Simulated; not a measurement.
# Structure types of InSb compared at 4.1 GPa

Structure types of InSb are relaxed in primitive cells with their symmetry kept at 4.1 GPa, on PAW files; LAPW relaxes the small cells further and takes the PAW cell for the others (marked *). The enthalpy is E + pV at zero temperature, without zero-point motion. Only the types listed were tried, and differences under about 5 meV/atom are mesh noise. The real phase may be another.

Computed with an electronic-structure code; functional PBE, scalar-relativistic. Settings: Fermi–Dirac smearing of 0.1 eV, no spin polarisation. Methods: LAPW: all electrons, basis error target 0.5 meV/atom; PAW: frozen-core files, cutoff 420 eV.

k meshes: rocksalt 12×12×12, CsCl 12×12×12, zincblende 11×11×11, wurtzite 9×9×5, NiAs 9×9×5.

Spin–orbit coupling is left out, which matters for the heavy atoms.

```
start type            ends as          a, b, c (Å)  V (Å³/atom)  H − H(lowest), LAPW (meV/atom)
  rocksalt    rocksalt, Fm-3m  6.004, 6.004, 6.004        27.06                             0.0
      CsCl        CsCl, Pm-3m  3.711, 3.711, 3.711        25.56                               ?
zincblende  zincblende, F-43m  6.441, 6.441, 6.441        33.39                            30.6
 wurtzite*   wurtzite, P6_3mc  4.538, 4.538, 7.485        33.37                            41.3
     NiAs*     NiAs, P6_3/mmc  4.148, 4.148, 7.320        27.27                               ?
```

Fill in "H − H(lowest), LAPW (meV/atom)" for the row "NiAs*".

32.4.

Fill in "H − H(lowest), LAPW (meV/atom)" for the row "CsCl".

44.7.

Split the lead of rocksalt over zincblende into energy and pV.

For zincblende less rocksalt: ΔE = -131.6 meV/atom, and p·ΔV = 4.1 GPa × +6.3391 Å³ × 6.242 meV/(GPa·Å³) = +162.2 meV/atom, together 30.6 meV/atom. rocksalt wins by its smaller volume, against the internal energy.

Timing: 10 timed runs behind this (inputs of 2 to 4 atoms) needed 7.7 to 93 s of wall time each (median 37 s), on one thread of Intel Xeon Platinum 8488C (Sapphire Rapids). Launch command: `dft run input.yaml --threads 1 --pin off --max-ram 3584MiB --backend cpu --events-out ev --progress --plain --runs-dir out`. The hosts were shared, and the program was a development build.
